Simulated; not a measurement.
## Structure relaxation of Sr3P

Method: DFT PBE, scalar-relativistic, plane waves, PAW. Cutoff 420 eV, Γ-centred k mesh, Gaussian smearing, no spin polarisation in the final step.

Sr3P was placed on the A15 structure type (Pm-3n, No. 223), with P in place of Si, Sr in place of Cr, at a guessed volume.

```yaml
crystal:
  lattice:
    - [6.20016, 0.00000, 0.00000]
    - [0.00000, 6.20016, 0.00000]
    - [0.00000, 0.00000, 6.20016]
  atoms:
    - { symbol: Sr, position: [0.00000, 0.50000, 0.25000] }
    - { symbol: Sr, position: [0.00000, 0.50000, 0.75000] }
    - { symbol: Sr, position: [0.25000, 0.00000, 0.50000] }
    - { symbol: Sr, position: [0.75000, 0.00000, 0.50000] }
    - { symbol: Sr, position: [0.50000, 0.75000, 0.00000] }
    - { symbol: Sr, position: [0.50000, 0.25000, 0.00000] }
    - { symbol: P, position: [0.00000, 0.00000, 0.00000] }
    - { symbol: P, position: [0.50000, 0.50000, 0.50000] }
```

Cell and atoms relax at zero pressure; the relaxation can't lower the symmetry of the start.

The zero of energy is the elements' standard structures at the same level; no fitted shifts are applied.

Task: Describe the relaxed structure.

Result: It keeps Pm-3n (No. 223). The result has the A15 structure. Conventional cell: a = 6.557 Å. Sr is coordinated by 2 Sr at 3.28 Å, 4 P at 3.67 Å and 8 Sr at 4.02 Å; P is coordinated by 12 Sr at 3.67 Å.

Space group Pm-3n (No. 223). a = 6.557 Å, b = 6.557 Å, c = 6.557 Å, α = 90.00°, β = 90.00°, γ = 90.00°
```
atom site symmetry x y z
  Sr    6c     -4m.2  0.0000  0.5000  0.2500
   P    2a m-3.  0.0000  0.0000  0.0000
```

Task: What are its volume, energy, density and gap?

Result: The volume per atom is 35.23 Å³ and the density is 3.46 g/cm³. The energy over the elements is -0.02 eV/atom and the gap on the 6×6×6 mesh is 0 eV (a metal).

The final run used a 6×6×6 mesh on its 8-atom cell and 0.10 eV smearing. For metals, differences of a few meV/atom aren't resolved. A later test with randomly moved atoms lowered the energy by 534 meV/atom on a coarse mesh, so it isn't stable against such moves and is likely a saddle point held by symmetry.

Cost: 6 runs of about 26 core-minutes in all, on Arm Neoverse V1 (shared hosts).